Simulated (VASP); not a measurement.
# C3OH4 in VASP: settings compared

Aim: see how the results for C3OH4 move with the level of theory and the settings. Levels: PBE+D3(BJ), PBE, RPBE. Tasks: relaxation of the atoms, single point.

Program: VASP 6.6.1. These are calculated values, not measurements. Logs are shortened: lines on timing, memory, paths and dates and some standing lists are left out, and cuts for length are marked.

## Step 1: Starting point

The cell holds a molecule in a box, 8 atoms: a = 14.309 Å, b = 14.809 Å, c = 15.309 Å, α = 90.00°, β = 90.00°, γ = 90.00°.

## Step 2: Relaxation of the atoms, PBE+D3(BJ)

Input file INCAR:

```
PREC = Accurate ; ENCUT = 400
EDIFF = 1E-6 ; ISMEAR = 0
SIGMA = 0.01 ; LREAL = F
LASPH = T ; NELM = 60
ALGO = Normal ; ISIF = 2
LWAVE = F ; LCHARG = F
GGA = PE ; IVDW = 12
IBRION = 2 ; NSW = 120
EDIFFG = -0.03 ; ISYM = 0
```

Input file KPOINTS:

```
regular mesh
0
Gamma
  1 1 1
```

Input file POSCAR:

```
H4C3O
1.0
   14.3087968257      0.0000000000      0.0000000000
    0.0000000000     14.8087968257      0.0000000000
    0.0000000000      0.0000000000     15.3087968257
C O H
3 1 4
Selective dynamics
Direct
    0.5388529785      0.4989748382      0.4291853743  F F F
    0.5139631746      0.4725488570      0.5087260481  T T T
    0.4528328396      0.5270762972      0.5644559019  T T T
    0.4280802985      0.5066122166      0.6369280059  T T T
    0.5838069121      0.4589690024      0.3881300847  T T T
    0.5147482138      0.5621853720      0.4023582624  T T T
    0.5377143620      0.4093657668      0.5362933606  T T T
    0.4300012209      0.5912786222      0.5339229621  T T T
```

Potentials or basis: VASP PAW PBE potentials, release 64 (C, O, H).

Run with:

```bash
$ cat potpaw_PBE.64/C/POTCAR potpaw_PBE.64/O/POTCAR potpaw_PBE.64/H/POTCAR > POTCAR
$ mpirun -np 4 vasp_gam > vasp.out
```

OUTCAR:

```text
PREC = Accurate
   ENCUT = 400
   EDIFF = 1E-6
   ISMEAR = 0
   LREAL = F
   LASPH = T
   NELM = 60
   ISIF = 2
   GGA = PE
   IVDW = 12
   IBRION = 2
   NSW = 120
   EDIFFG = -0.03
   ISYM = 0
 IVDW          = 12

 ion  position               nearest neighbor table
   1  0.539  0.499  0.429-   5 1.08   6 1.08   2 1.33
   2  0.514  0.473  0.509-   7 1.08   1 1.33   3 1.46
   3  0.453  0.527  0.564-   8 1.11   4 1.20   2 1.46
   4  0.428  0.507  0.637-   3 1.20
   5  0.584  0.459  0.388-   1 1.08
   6  0.515  0.562  0.402-   1 1.08
   7  0.538  0.409  0.536-   2 1.08
   8  0.430  0.591  0.534-   3 1.11

IMPORTANT INFORMATION: All symmetrisations will be switched off!
NOSYMM: (Re-)initialisation of all symmetry stuff for point group C_1.

----------------------------------------------------------------------------------------

                                     Primitive cell

  volume of cell :    3243.8738

  direct lattice vectors                    reciprocal lattice vectors
    14.308796826  0.000000000  0.000000000     0.069887078  0.000000000  0.000000000
     0.000000000 14.808796826  0.000000000     0.000000000  0.067527431  0.000000000
     0.000000000  0.000000000 15.308796826     0.000000000  0.000000000  0.065321920

  length of vectors
    14.308796826 14.808796826 15.308796826     0.069887078  0.067527431  0.065321920

  position of ions in fractional coordinates (direct lattice)
     0.538852979  0.498974838  0.429185374
     0.513963175  0.472548857  0.508726048
     0.452832840  0.527076297  0.564455902
     0.428080298  0.506612217  0.636928006
     0.583806912  0.458969002  0.388130085
     0.514748214  0.562185372  0.402358262
     0.537714362  0.409365767  0.536293361
     0.430001221  0.591278622  0.533922962

  ion indices of the primitive-cell ions
   primitive index   ion index
                 1           1
                 2           2
                 3           3
                 4           4
                 5           5
                 6           6
                 7           7
                 8           8

----------------------------------------------------------------------------------------

 KPOINTS: regular mesh

Automatic generation of k-mesh.
 Grid dimensions read from file:
 generate k-points for:    1    1    1

 Generating k-lattice:

  Cartesian coordinates                     Fractional coordinates (reciprocal lattice)
     0.069887078  0.000000000  0.000000000     1.000000000  0.000000000  0.000000000
     0.000000000  0.067527431  0.000000000     0.000000000  1.000000000  0.000000000
[... 29 lines left out ...]
   LNONCOLLINEAR =      F non collinear calculations
   LSORBIT =      F    spin-orbit coupling
   LASPH  =      T    aspherical Exc in radial PAW
   ENCUT  =  400.0 eV  29.40 Ry    5.42 a.u.  23.33 24.15 24.96*2*pi/ulx,y,z
   NELM   =     60;   NELMIN=  2; NELMDL= -5     # of ELM steps
   EDIFF  = 0.1E-05   stopping-criterion for ELM
   LREAL  =      F    real-space projection
   EDIFFG = -.3E-01   stopping-criterion for IOM
   NSW    =    120    number of steps for IOM
   IBRION =      2    ionic relax: 0-MD 1-quasi-New 2-CG
   NFREE  =      1    steps in history (QN), initial steepest desc. (CG)
   ISIF   =      2    stress and relaxation
   ISYM   =      0    0-nonsym 1-usesym 2-fastsym
   POTIM  = 0.5000    time-step for ionic-motion
   TEBEG  =    0.0;   TEEND  =   0.0 temperature during run
   PSTRESS=    0.0 pullay stress
   NELECT =      22.0000    total number of electrons
   NUPDOWN=      -1.0000    fix difference up-down
   EMIN   =  10.00;   EMAX   =-10.00  energy-range for DOS
   EFERMI =   0.00;   METHOD = LEGACY
   ISMEAR =     0;   SIGMA  =   0.01  broadening in eV -4-tet -1-fermi 0-gaus
   EFERMI_NEDOS =   21; number of points for ismear=-14 and -15
   IALGO  =     38    algorithm
   IMIX   =      4    mixing-type and parameters
     AMIX     =   0.40;   BMIX     =  1.00
     AMIX_MAG =   1.60;   BMIX_MAG =  1.00
  volume/ion in A,a.u.               =     405.48      2736.34
  Fermi-wavevector in a.u.,A,eV,Ry     =   0.309881  0.585589  1.306513  0.096026
  Thomas-Fermi vector in A             =   1.187001
   LORBIT       =      0    0 simple, 1 ext, 2 COOP (PROOUT), +10 PAW based schemes
   GGA     = PE    functional components
   LHFCALC =     F    Hartree Fock is set to
   AEXX    =    0.0000 exact exchange contribution
   IVDW    =    12    specifies the selected vdW correction
   LEPSILON=     F    determine dielectric tensor
   LRPA    =     F    only Hartree local field effects (RPA)
 conjugate gradient relaxation of ions
 non-spin polarized calculation
 Gauss-broadening in eV      SIGMA  =   0.01
  energy-cutoff  :      400.00
  volume of cell :     3243.87
 maximum number of plane-waves:     29472
 NGX is ok and might be reduce to    96
   NGX = 47   NGY = 49   NGZ = 49

--------------------------------------- Ionic step        1  -------------------------------------------

 number of electron      21.9999998 magnetization

 Free energy of the ion-electron system (eV)
  ---------------------------------------------------
  ext. energy  EPLUGINS =         0.00000000
  ---------------------------------------------------
  free energy    TOTEN  =       -47.34983632 eV

  energy without entropy =      -47.34983632  energy(sigma->0) =      -47.34983632

------------------------ aborting loop because EDIFF is reached ----------------------------------------

 Edisp (eV)   -0.12932

 E8    (eV) :    -0.0375
[... 123 lines left out ...]
  FREE ENERGIE OF THE ION-ELECTRON SYSTEM (eV)
  ---------------------------------------------------
  free  energy   TOTEN  =       -47.5039177082 eV

  energy  without entropy=      -47.5039177082  energy(sigma->0) =      -47.50391771

[... ionic steps 4 to 16 ...]

--------------------------------------- Ionic step       17  -------------------------------------------

 number of electron      21.9999999 magnetization

------------------------ aborting loop because EDIFF is reached ----------------------------------------
[... 87 lines left out ...]
--------------------------------------- Ionic step       19  -------------------------------------------

 number of electron      21.9999999 magnetization

 Free energy of the ion-electron system (eV)
  ---------------------------------------------------
  ext. energy  EPLUGINS =         0.00000000
  ---------------------------------------------------
  free energy    TOTEN  =       -47.39057994 eV

  energy without entropy =      -47.39057994  energy(sigma->0) =      -47.39057994

 E-fermi :  -5.8628     XC(G=0):  -0.4085

 val. band max:       -5.9098670703   @ k =   0.0000   0.0000   0.0000
 cond. band min:      -3.0024756204   @ k =   0.0000   0.0000   0.0000
 fundamental gap:      2.9073914498
 Fermi energy:        -5.8628409665

 k-point     1 :       0.0000    0.0000    0.0000
  band No.  band energies     occupation
      1     -26.0716      2.00000
      2     -19.9956      2.00000
      3     -16.0444      2.00000
      4     -14.0843      2.00000
      5     -11.6645      2.00000
      6     -11.5981      2.00000
[... 8 lines left out ...]
     15      -0.0355      0.00000
     16       0.2219      0.00000
[... 37 lines left out ...]
  FREE ENERGIE OF THE ION-ELECTRON SYSTEM (eV)
  ---------------------------------------------------
  free  energy   TOTEN  =       -47.5194295644 eV

  energy  without entropy=      -47.5194295644  energy(sigma->0) =      -47.51942956

 reached required accuracy - stopping structural energy minimisation
```

OSZICAR:

```text
N       E                     dE             d eps       ncg     rms          rms(c)
DAV:   1     0.154246836743E+03    0.15425E+03   -0.49891E+03    48   0.583E+02
DAV:   2     0.410366382807E+01   -0.15014E+03   -0.14997E+03    64   0.134E+02
DAV:   3    -0.473769807855E+02   -0.51481E+02   -0.51467E+02    48   0.837E+01
DAV:   4    -0.522745040323E+02   -0.48975E+01   -0.48955E+01    48   0.272E+01
[... 192 lines left out ...]
       N       E                     dE             d eps       ncg     rms          rms(c)
DAV:   1    -0.473905784162E+02   -0.60242E-04   -0.23753E-03    32   0.391E-01    0.148E-02
DAV:   2    -0.473905770635E+02    0.13527E-05   -0.32565E-05    32   0.436E-02    0.931E-03
DAV:   3    -0.473905792424E+02   -0.21789E-05   -0.34264E-06    40   0.143E-02    0.357E-03
DAV:   4    -0.473905799357E+02   -0.69330E-06   -0.55609E-07    32   0.631E-03
  19 F= -.47519430E+02 E0= -.47519430E+02  d E =-.655584E-04
```

Wall time 5.6 min (4 MPI ranks of Intel Xeon Platinum 8488C (Sapphire Rapids), shared host); peak memory 0.6 GiB.

What came out:

* Free energy: -47.5194 eV
* Energy gained by relaxing: 5.0 meV/atom
* Ionic steps: 19
* Gap between the frontier levels: 2.91 eV
* Dispersion energy per atom: -0.016 eV

Step by step:
```
step  energy change (eV)  largest force (eV/Å)  pressure (GPa)
   1              0.0000                1.7871            0.03
   2              0.4971                7.1037           -0.18
   3             -0.0248                0.5271           -0.02
   4             -0.0248                0.4655           -0.02
   5             -0.0349                0.3991           -0.07
   6             -0.0372                0.2765           -0.05
   7             -0.0369                0.4197           -0.06
   8             -0.0388                0.2899           -0.06
   9             -0.0395                0.1111           -0.06
  10             -0.0395                0.1276           -0.06
  11             -0.0396                0.1532           -0.06
  12             -0.0397                0.0593           -0.06
  13             -0.0399                0.0638           -0.06
  14             -0.0400                0.0741           -0.06
  15             -0.0401                0.0547           -0.06
  16             -0.0401                0.0547           -0.06
  17             -0.0402                0.0332           -0.06
  18             -0.0402                0.0322           -0.06
  19             -0.0403                0.0272           -0.06
```

Final structure:
```cif
data_structure
_symmetry_space_group_name_H-M 'P 1'
_symmetry_Int_Tables_number 1
_cell_length_a 14.3088
_cell_length_b 14.8088
_cell_length_c 15.3088
_cell_angle_alpha 90.000
_cell_angle_beta 90.000
_cell_angle_gamma 90.000
_cell_volume 3243.87
loop_
_atom_site_label
_atom_site_type_symbol
_atom_site_fract_x
_atom_site_fract_y
_atom_site_fract_z
_atom_site_occupancy
C1 C 0.53885 0.49897 0.42919 1
C2 C 0.51406 0.47177 0.50949 1
C3 C 0.45265 0.52740 0.56447 1
O1 O 0.42730 0.50678 0.63828 1
H1 H 0.58437 0.45868 0.38738 1
H2 H 0.51381 0.56327 0.40290 1
H3 H 0.53807 0.40784 0.53736 1
H4 H 0.42944 0.59235 0.53376 1
```

Levels at points of the mesh, in eV from the valence-band top:
```csv
k point,band 9,band 10,band 11,band 12,band 13,band 14
"(0.00, 0.00, 0.00)",-3.60,-1.50,0.00,2.91,5.49,5.58
```

Caveat: the cutoff is under 1.25 times the usual one of these potentials, so pressure, stress and relaxed cells hold a basis-set (Pulay) error; the standard files for N, O and F lose accuracy on very short bonds.

## Step 3: Single point, PBE

Input file INCAR:

```
PREC = Accurate
ENCUT = 400
EDIFF = 1E-6
ISMEAR = 0
SIGMA = 0.01
LREAL = F
LASPH = T
NELM = 60
ALGO = Normal
ISIF = 2
LWAVE = F
LCHARG = F
GGA = PE
NBANDS = 21
ISYM = 0
```

Input file KPOINTS:

```
Automatic mesh
0
Gamma
  1 1 1
```

Input file POSCAR:

```
H4C3O                                   
1.0
   14.3087968257      0.0000000000      0.0000000000
    0.0000000000     14.8087968257      0.0000000000
    0.0000000000      0.0000000000     15.3087968257
  C               O               H             
     3     1     4
Selective dynamics
Direct
     0.5388529785000031    0.4989748381999988    0.4291853742999976   F   F   F
     0.5140593585947880    0.4717701949586311    0.5094894370951126   T   T   T
     0.4526496645521434    0.5273967203114389    0.5644673736381223   T   T   T
     0.4272999744682059    0.5067773820151120    0.6382764394429420   T   T   T
     0.5843651759539898    0.4586770506293754    0.3873775788331228   T   T   T
     0.5138099508504608    0.5632667374197824    0.4028953864932365   T   T   T
     0.5380715575118437    0.4078430314688203    0.5373602754004418   T   T   T
     0.4294404845202887    0.5923452862195779    0.5337557461715690   T   T   T
```

Potentials or basis: VASP PAW PBE potentials, release 64 (C, O, H).

Run with:

```bash
$ cat potpaw_PBE.64/C/POTCAR potpaw_PBE.64/O/POTCAR potpaw_PBE.64/H/POTCAR > POTCAR
$ mpirun -np 4 vasp_gam > vasp.out
```

Run time: 50 s. Hardware: 4 MPI ranks of Intel Xeon Platinum 8488C (Sapphire Rapids), shared host; peak memory 0.57 GiB.

It converged, with:

```yaml
Free_energy: -47.3906 eV
Largest_force: 0.024 eV/Å
Gap_between_the_frontier_levels: 2.91 eV
```

Forces on the atoms (eV/Å):
```
C    0.003 -0.017  0.015
C    0.011 -0.021  0.003
C    0.001  0.004 -0.006
O   -0.001 -0.008  0.013
H   -0.001  0.012 -0.013
H   -0.002 -0.001  0.004
H   -0.005  0.013 -0.004
H   -0.005  0.019 -0.012
```

Levels at points of the mesh, in eV from the valence-band top:
```tsv
k point	band 7	band 8	band 9	band 10	band 11	band 12	band 13	band 14	band 15	band 16
(0.00, 0.00, 0.00)	-4.16	-3.98	-3.61	-1.50	0.00	2.91	5.49	5.58	5.87	6.13
```

Caveat: the cutoff is under 1.25 times the usual one of these potentials, so pressure, stress and relaxed cells hold a basis-set (Pulay) error; the standard files for N, O and F lose accuracy on very short bonds.

## Step 4: Single point, RPBE

INCAR, as its differences from that of step 3:

```diff
@@ -12,3 +12,3 @@
 LCHARG = F
-GGA = PE
+GGA = RP
 NBANDS = 21
```

KPOINTS is that of step 3.

POSCAR is that of step 3.

Potentials or basis: VASP PAW PBE potentials, release 64 (C, O, H).

Run with:

```bash
$ cat potpaw_PBE.64/C/POTCAR potpaw_PBE.64/O/POTCAR potpaw_PBE.64/H/POTCAR > POTCAR
$ mpirun -np 4 vasp_gam > vasp.out
```

OUTCAR:

```text
PREC = Accurate
   ENCUT = 400
   EDIFF = 1E-6
   ISMEAR = 0
   LREAL = F
   LASPH = T
   NELM = 60
   ISIF = 2
   GGA = RP
   ISYM = 0

 ion  position               nearest neighbor table
   1  0.539  0.499  0.429-   5 1.09   6 1.09   2 1.34
   2  0.514  0.472  0.509-   7 1.09   1 1.34   3 1.47
   3  0.453  0.527  0.564-   8 1.12   4 1.23   2 1.47
   4  0.427  0.507  0.638-   3 1.23
   5  0.584  0.459  0.387-   1 1.09
   6  0.514  0.563  0.403-   1 1.09
   7  0.538  0.408  0.537-   2 1.09
   8  0.429  0.592  0.534-   3 1.12

IMPORTANT INFORMATION: All symmetrisations will be switched off!
NOSYMM: (Re-)initialisation of all symmetry stuff for point group C_1.

----------------------------------------------------------------------------------------

                                     Primitive cell

  volume of cell :    3243.8738

  direct lattice vectors                    reciprocal lattice vectors
    14.308796826  0.000000000  0.000000000     0.069887078  0.000000000  0.000000000
[... 132 lines left out ...]
  band No.  band energies     occupation
      1     -26.0909      2.00000
      2     -20.0162      2.00000
      3     -16.0583      2.00000
      4     -14.0749      2.00000
      5     -11.6244      2.00000
      6     -11.5670      2.00000
[... 15 lines left out ...]
     22       0.9798      0.00000
     23       1.0097      0.00000
 [bands above 23 left out]

------------------------ aborting loop because EDIFF is reached ----------------------------------------

  FORCE on cell =-STRESS in cart. coord.  units (eV):
  Direction    XX          YY          ZZ          XY          YZ          ZX
  --------------------------------------------------------------------------------------
  -------------------------------------------------------------------------------------
  Total       -0.9596085     -1.0209944     -0.0855064     -0.0577853     -0.1239002     -0.4841040
  in kB       -0.4739589     -0.5042780     -0.0422324     -0.0285407     -0.0611954     -0.2391031
  external PRESSURE =      -0.3401564 kB  Pullay stress =       0.0000000 kB

 VOLUME and BASIS-vectors are now :
 -----------------------------------------------------------------------------
  energy-cutoff  :      400.00
  volume of cell :     3243.87
      direct lattice vectors                 reciprocal lattice vectors
    14.308796826  0.000000000  0.000000000     0.069887078  0.000000000  0.000000000
     0.000000000 14.808796826  0.000000000     0.000000000  0.067527431  0.000000000
     0.000000000  0.000000000 15.308796826     0.000000000  0.000000000  0.065321920

 POSITION                                       TOTAL-FORCE (eV/Angst)
 -----------------------------------------------------------------------------------
      7.71034      7.38922      6.57031         0.085838      0.046439     -0.236284
      7.35557      6.98635      7.79967         0.069203     -0.201332      0.098465
      6.47687      7.81011      8.64132        -0.038636      0.188663     -0.147744
      6.11415      7.50476      9.77124        -0.127476     -0.082621      0.367795
      8.36156      6.79246      5.93028         0.019132      0.001422     -0.042057
      7.35200      8.34130      6.16784         0.004998      0.012631     -0.026162
      7.69916      6.03966      8.22634         0.008149     -0.012223     -0.001567
      6.14478      8.77192      8.17116        -0.021208      0.047021     -0.012445
 -----------------------------------------------------------------------------------
    total drift:                                0.000336      0.000892      0.000525

  FREE ENERGIE OF THE ION-ELECTRON SYSTEM (eV)
  ---------------------------------------------------
  free  energy   TOTEN  =       -46.5117212452 eV

  energy  without entropy=      -46.5117212452  energy(sigma->0) =      -46.51172125
```

stdout:

```text
POSCAR found type information on POSCAR C O H
 POSCAR found :  3 types and       8 ions
 scaLAPACK will be used
 -----------------------------------------------------------------------------
|                                                                             |
|                                                                             |
|     You enforced a specific xc type in the INCAR file but a different       |
[... 20 lines left out ...]
 -----------------------------------------------------------------------------

 POSCAR, INCAR and KPOINTS ok, starting setup
 FFT: planning ... GRIDC
 FFT: planning ... GRID_SOFT
 FFT: planning ... GRID
 WAVECAR not read
 entering main loop
```

It took 52 s on 4 MPI ranks of Intel Xeon Platinum 8488C (Sapphire Rapids), shared host; peak memory 0.57 GiB.

Results:

| Item | Value |
| --- | --- |
| Free energy | -46.5117 eV |
| Largest force | 0.398 eV/Å |
| Gap between the frontier levels | 2.95 eV |

Forces in eV/Å, atoms in the order of the input:
```
C    0.086  0.046 -0.236
C    0.069 -0.201  0.098
C   -0.039  0.189 -0.148
O   -0.127 -0.083  0.368
H    0.019  0.001 -0.042
H    0.005  0.013 -0.026
H    0.008 -0.012 -0.002
H   -0.021  0.047 -0.012
```

Caveat: the cutoff is under 1.25 times the usual one of these potentials, so pressure, stress and relaxed cells hold a basis-set (Pulay) error; the standard files for N, O and F lose accuracy on very short bonds; the PAW data sets were made with another functional, which shifts forces and pressure a little.

## Step 5: The runs side by side

```tsv
task	level	cell	atoms held fixed (from 0)	gap on the mesh (eV)	largest force (eV/Å)
relaxation of the atoms	PBE+D3(BJ)	atoms relaxed	[0]	2.91	-
single point	PBE	as given	-	2.91	0.02
single point	RPBE	as given	-	2.95	0.40
```

Alike in all rows: potentials or basis VASP PAW PBE potentials, release 64 (C, O, H); no spin polarisation; k mesh 1 × 1 × 1; cutoff (eV) 400; smearing gaussian 0.01 eV.

Caveats: the cutoff is under 1.25 times the usual one of these potentials, so pressure, stress and relaxed cells hold a basis-set (Pulay) error; the standard files for N, O and F lose accuracy on very short bonds; the PAW data sets were made with another functional, which shifts forces and pressure a little (some runs).

Absolute energies hang on the potentials; compare differences alone.
